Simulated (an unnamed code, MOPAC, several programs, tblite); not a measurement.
Energy against volume for Al3BP4 as one 8-atom ordering (P-43m) on the zincblende lattice, at fixed shape and fractional coordinates, computed by several methods (PBE and r2SCAN, where shown, with plane waves in the unnamed code); the cell shown is that of r2SCAN. With free coordinates or axes held, a curve is too stiff, and on another method's shape its minimum isn't the method's own volume. The symmetry is P-43m (No. 215, cubic); conventional cell a = 5.256 Å, 18.15 Å³ an atom. Around B lie 4 P at 2.06 Å; around P lie 1 B at 2.06 Å and 3 Al at 2.35 Å; around Al lie 4 P at 2.35 Å. No spin polarisation and no zero-point or thermal motion; the cell was built from a prototype and may be hypothetical. Energies count from each curve's lowest point; fits are third-order Birch-Murnaghan.

```
CELL_PARAMETERS angstrom
5.25553 0.00000 0.00000
0.00000 5.25553 0.00000
0.00000 0.00000 5.25553
ATOMIC_POSITIONS crystal
B 0.00000 0.00000 0.00000
P 0.22680 0.22680 0.22680
Al 0.50000 0.50000 0.00000
P 0.77320 0.77320 0.22680
Al 0.50000 0.00000 0.50000
P 0.77320 0.22680 0.77320
Al 0.00000 0.50000 0.50000
P 0.22680 0.77320 0.77320
```

Problem. GFN2-xTB (tblite), on the shape of the cell shown, as a cluster of 64 atoms at the zone centre, gives
```csv
V (Å³/atom),E (meV/atom)
15.968,143.64
17.056,42.12
18.145,0.00
19.234,0.09
20.323,30.93
```
What equilibrium volume and bulk modulus follow?

Solution. V₀ = 18.67 Å³ an atom and B₀ = 91 GPa.

light PBE (260 eV, its own mesh), on the shape of the cell shown:
```
V (Å³/atom)  E (meV/atom)
     16.694         63.10
     17.419         17.90
     18.145          0.00
     18.871          0.81
     19.597         15.56
     20.323         49.95
```
The points scatter about a smooth fit, as a low cutoff and a light mesh can make them, so no fit is quoted.

GFN1-xTB (tblite), on the shape of the cell shown, as a cluster of 64 atoms at the zone centre:
```tsv
V (Å³/atom)	E (meV/atom)
15.968	173.36
17.056	63.58
18.145	13.34
19.234	0.00
20.323	10.37
```
This method gives a far smaller gap than DFT in a full basis, or none.
The fit gives a pressure derivative B′ of 7.7, outside the usual 2 to 7: a trait of the method or a rough curve, so no modulus is quoted.

Problem. PM7 (MOPAC), on the shape of the cell shown, as a cluster of 64 atoms at the zone centre, gives

| V (Å³/atom) | E (meV/atom) |
| --- | --- |
| 15.968 | 305.85 |
| 17.056 | 101.59 |
| 18.145 | 11.47 |
| 19.234 | 0.00 |
| 20.323 | 44.49 |

What equilibrium volume and bulk modulus follow?

Solution. V₀ = 18.86 Å³ an atom and B₀ = 158 GPa.

r2SCAN, on the shape of its own relaxed cell:
```
V (Å³/atom)  E (meV/atom)
     17.056         23.43
     17.601          5.58
     18.145          0.00
     18.689          4.98
     19.234         19.02
```
V₀ = 18.15 Å³ an atom and B₀ = 103 GPa.

Wall times, where recorded: PBE single point in the unnamed code (6 runs, 8 atoms), 0.49 to 0.79 s each on 2 threads; r2SCAN single point in the unnamed code (5 runs, 8 atoms), 4.3 to 4.4 s each on 2 threads. They ran on Arm Neoverse V1. The hosts were shared, so the times are rough. The unnamed code was a development build.
